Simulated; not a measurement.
Computed with DFT PBE, scalar-relativistic, plane waves, PAW. Cutoff 420 eV, Γ-centred meshes of about 0.25 Å⁻¹ or finer for metals and 0.3 Å⁻¹ for insulators (2π included), Gaussian smearing. No spin polarisation.

Temperature and zero-point effects are left out.

Two relaxed structures of Si₄C₃:

1.

```
Si C
1.0
     8.27907    0.00000    0.00000
    -4.13954    7.16988    0.00000
     0.00000    0.00000    2.99987
Si C
8 6
Direct
  0.66667 0.33333 0.75000
  0.34038 0.38013 0.75000
  0.61987 0.96025 0.75000
  0.03975 0.65961 0.75000
  0.33333 0.66667 0.25000
  0.96025 0.34038 0.25000
  0.38013 0.03975 0.25000
  0.65961 0.61987 0.25000
  0.40031 0.18818 0.75000
  0.78787 0.59969 0.75000
  0.81182 0.21213 0.75000
  0.21213 0.40031 0.25000
  0.18818 0.78787 0.25000
  0.59969 0.81182 0.25000
```

2.

```
Si C
1.0
     4.35725    0.00000    0.00000
     0.00000    4.35725    0.00000
     0.00000    0.00000    4.35725
Si C
4 3
Direct
  0.25193 0.74807 0.25193
  0.74807 0.25193 0.25193
  0.25193 0.25193 0.74807
  0.74807 0.74807 0.74807
  0.00000 0.00000 0.50000
  0.50000 0.00000 0.00000
  0.00000 0.50000 0.00000
```

Question: Which would you expect to be lower, and how large is the difference?

Answer: Cell 2 is lower, by 66 meV/atom. Cell 1 has space group P6_3/m (No. 176), 12.7 Å³/atom and no gap on its mesh; cell 2 has space group P-43m (No. 215), 11.8 Å³/atom and no gap. The denser one is the lower, and pressure would at first widen the difference. Even the lower one lies +0.26 eV/atom against the reference forms of the elements (uncorrected), so neither is stable at this level. In cell 1, Si on a site of symmetry -6 has 3 C at 1.91 Å; Si on a site of symmetry m has 3 C at 1.89 Å; C is surrounded by 4 Si at 1.89–1.91 Å. In cell 2, around Si lie 3 C at 1.89 Å; C is surrounded by 4 Si at 1.89 Å. Both come from trial cells of a structure search, whose lowest cell (P3m1, 11.5 Å³/atom) lies 280 meV/atom below the lower of the two.

Trial moments fell under 0.15 μB along the way in P6_3/m and P-43m; another start might hold them. Cells relaxed within their symmetry can be saddle points. Some types were kept out of the candidates beforehand, so the set may lack a known form.

Wall times with 7 to 14 atoms in the input, where recorded: PBE single point (4 runs), 9.4 to 38 s each; PBE cell relaxation (3 runs), 38 s to 3.1 min each. They ran on one thread of Intel Xeon Platinum 8259CL (Skylake/Cascade Lake). Launch command: `dft run input.yaml --threads 1 --pin off --max-ram 2560MiB --backend cpu --events-out ev --progress --plain --runs-dir out`. The times give a sense of scale, and aren't a controlled comparison. The hosts were shared, so the times are rough. The program was a development build.
